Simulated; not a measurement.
Relaxed sheet of NiO$_{2}$ (a trial structure of the 1H type), cell area A = 6.616 Å²:

```
Ni O
1.0
     2.76395    0.00000    0.00000
    -1.38198    2.39365    0.00000
     0.00000    0.00000   32.00000
Ni O
1 2
Cartesian
  0.0000 0.0000 16.0000
  0.0000 1.5958 17.1167
  0.0000 1.5958 14.8833
```

Computed with an electronic-structure code, DFT PBE+D3(BJ), scalar-relativistic, plane waves, PAW. Cutoff 420 eV; k points 18×18×1 on the computed 3-atom cell (Γ-centred); Gaussian smearing, width 0.10 eV; collinear spin from starting moments 0.99 0.38 0.38 μB. The sheet is isolated along c (Coulomb cut-off).

Under biaxial strain, atoms relaxed, stress positive in compression; ΔE is the free energy at this smearing, of which the stress is the derivative:

| strain (%) | σxx (N/m) | σyy (N/m) | ΔE (meV/cell) | thickness (Å) |
| --- | --- | --- | --- | --- |
| -2 | 3.241 | 3.241 | 25.83 | 2.264 |
| +2 | -2.793 | -2.793 | 23.86 | 2.204 |

Q: Which in-plane elastic constants follow from the stresses?

A: With εxx = εyy = ε the tension along x is (C11 + C12)ε. The central difference gives C11 + C12 = (3.241 − (-2.793))/0.04 = 150.9 N/m and C22 + C12 = 150.9 N/m. The layer modulus for a change of area, (C11 + C22 + 2C12)/4, is 75.4 N/m.

Q: Do the energies agree?

A: The second difference [ΔE(−ε) + ΔE(+ε)]/(A·ε²) = (25.83 + 23.86) meV/(6.616 Å² × 0.0004) × 16.02 N/m per eV/Å² = 300.8 N/m should equal C11 + C22 + 2C12 = 301.7 N/m; they differ by 0.3 %, so the two routes agree. The stress in compression and in tension differ in size because of the third-order constants.

Q: The unstrained thickness between the outer atoms is 2.233 Å. How does it respond?

A: d ln t/dε = (2.204 − 2.264)/(2.233 × 0.04) = -0.67: the sheet thins as it is stretched, as its bonds turn towards the plane.

The cell holds one magnetic atom, so it can only be ferromagnetic; an antiferromagnetic order may lie lower.

Wall times with 3 atoms in the input, where recorded: PBE+D3(BJ) relaxation (5 runs), 85 s to 1.9 min each on 2 threads of Intel Xeon Platinum 8375C (Ice Lake); PBE+D3(BJ) cell relaxation, 1.9 min on 2 threads of Arm Neoverse V1. Launch command: `dft run input.yaml --threads 2 --pin off --max-ram 5120MiB --backend cpu --events-out ev --progress --plain --runs-dir out`. The times give a sense of scale, and aren't a controlled comparison. The hosts were shared, and the program was a development build.
